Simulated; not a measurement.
Method: DFT PBE, scalar-relativistic, plane waves, PAW. All cells share a 420 eV cutoff and Γ-centred k meshes spaced about 0.3 Å⁻¹ or finer (0.25 for metals, 2π included). No spin polarisation.

Relaxed structures of Nb2PdS5, with energies over the first row. Coordination counts S atoms around Nb and Pd (those within 1.25 times the shortest such distance or 1.15 times the sum of covalent radii, 1.27 where that leaves under three; a slash parts the counts of unlike sites).

| # | form | sites | V (Å³/atom) | coordination | ΔE (meV/atom) |
| --- | --- | --- | --- | --- | --- |
| 1 | C2/m | Nb 4i, 4i; Pd 2c, 2a; S 4i, 4i, 4i, 4i, 4i | 19.5 | Nb 6/7, Pd 4 | 0 |
| 2 | Cmcm | Nb 8f; Pd 4c; S 8f, 8f, 4c | 21.9 | Nb 5, Pd 6 | 281 |

A further structure, relaxed alike:

```cif
data_structure
_symmetry_space_group_name_H-M 'Cmcm'
_symmetry_Int_Tables_number 63
_cell_length_a 3.4774
_cell_length_b 13.7580
_cell_length_c 15.4902
_cell_angle_alpha 90.000
_cell_angle_beta 90.000
_cell_angle_gamma 90.000
_cell_volume 741.09
loop_
_atom_site_label
_atom_site_type_symbol
_atom_site_symmetry_multiplicity
_atom_site_Wyckoff_symbol
_atom_site_fract_x
_atom_site_fract_y
_atom_site_fract_z
_atom_site_occupancy
Nb1 Nb 8 f 0.00000 0.21488 0.10707 1
Pd1 Pd 4 c 0.50000 0.17849 0.25000 1
S1 S 8 f 0.50000 0.08818 0.38178 1
S2 S 4 c 0.00000 0.29923 0.25000 1
S3 S 8 f 0.50000 0.33223 0.05436 1
```

Question: Place it among the others.

Answer: It falls between rows 1 and 2, 74 meV/atom above row 1, with space group Cmcm (No. 63) and 23.2 Å³/atom. Counting S atoms around Nb and Pd, this cell has Nb 6, Pd 4 and row 1 has Nb 6/7, Pd 4. Nb is surrounded by 6 S at 2.47–2.58 Å and 2 Pd at 2.86 Å; Pd is surrounded by 4 S at 2.39–2.40 Å and 4 Nb at 2.86 Å; S on a site of symmetry m is surrounded by 1 Pd at 2.39 Å and 2 Nb at 2.47 Å; S on a site of symmetry m2m is surrounded by 2 Pd at 2.40 Å and 2 Nb at 2.50 Å; 1 more site not described.

Weakly bound directions are ill-defined at this level, which has no dispersion term (Cmcm at 23.2 Å³/atom), and this can change margins and order among such cells. Trial moments fell under 0.15 μB along the way in Cmcm; another start might hold them. Cells relaxed within their symmetry can be saddle points.

Wall time of the runs with 16 atoms in the input, where recorded: PBE single point (4 runs), 1.9 to 2 min each on one thread; PBE cell relaxation (3 runs), 69 s to 17 min each on 1 to 4 threads. They ran on Arm Neoverse V2. Launch command of the longest: `dft run input.yaml --threads 1 --pin off --max-ram 2560MiB --backend cpu --events-out ev --progress --plain --runs-dir out`. Each time covers all that its run computed. The hosts were shared, and the program was a development build.
